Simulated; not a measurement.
# Property card for AlV2N3

These are results of DFT PBE, scalar-relativistic, plane waves, PAW, not measurements.

Settings: cutoff 420 eV, Γ-centred mesh 12×12×14 on the computed 6-atom cell, Gaussian smearing of 0.10 eV; no spin polarisation.

The structure is relaxed at this level of theory with its symmetry kept, and needn't be the ground state of this composition.

```yaml
crystal:
  lattice:
    - [4.80607, 0.00000, 0.00000]
    - [-2.40303, 4.16218, 0.00000]
    - [0.00000, 0.00000, 2.63435]
  atoms:
    - { symbol: Al, position: [0.00000, 0.00000, 0.00000] }
    - { symbol: V, position: [0.66667, 0.33333, 0.00000] }
    - { symbol: V, position: [0.33333, 0.66667, 0.00000] }
    - { symbol: N, position: [0.33684, 0.33684, 0.50000] }
    - { symbol: N, position: [0.00000, 0.66316, 0.50000] }
    - { symbol: N, position: [0.66316, 0.00000, 0.50000] }
```

- Space group: P-62m (No. 189)
- Volume per atom: 59.3 bohr³
- Formation energy from the elements' standard states (uncorrected): -0.815 eV/atom
- Kohn–Sham band gap: none (metal)
- Density of states at the Fermi level: 2.6 states/eV per cell
- Orbital (Löwdin) character within 0.5 eV of the Fermi level: V 3d 76 %, N 2p 13 %
- Bader charge by site (e): Al (1 in the cell) 2.36, V (2 in the cell) 1.46, N (3 in the cell) -1.76

A magnetic start lost its moments in a first run, so spin was left out; other magnetic orders weren't tried.

Another cell of AlV2N3 relaxed alike, in P6_3/mmc, lies 227 meV/atom lower, so this cell isn't the stable form at this level.

The cell was found from a structure generator's guess, not taken from experiment. Löwdin shares on free-atom orbitals overweight diffuse shells.

Wall time of the runs, where recorded: PBE single point (2 runs, 6 atoms), 14 to 68 s each; PBE cell relaxation (2 runs, 6 to 12 atoms), 74 to 80 s each. They ran on one thread of Intel Xeon 6975P-C (Granite Rapids). Launch command: `dft run input.yaml --threads 1 --pin off --max-ram 2560MiB --backend cpu --events-out ev --progress --plain --runs-dir out`. This isn't a like-for-like benchmark. The hosts were shared, and the program was a development build.
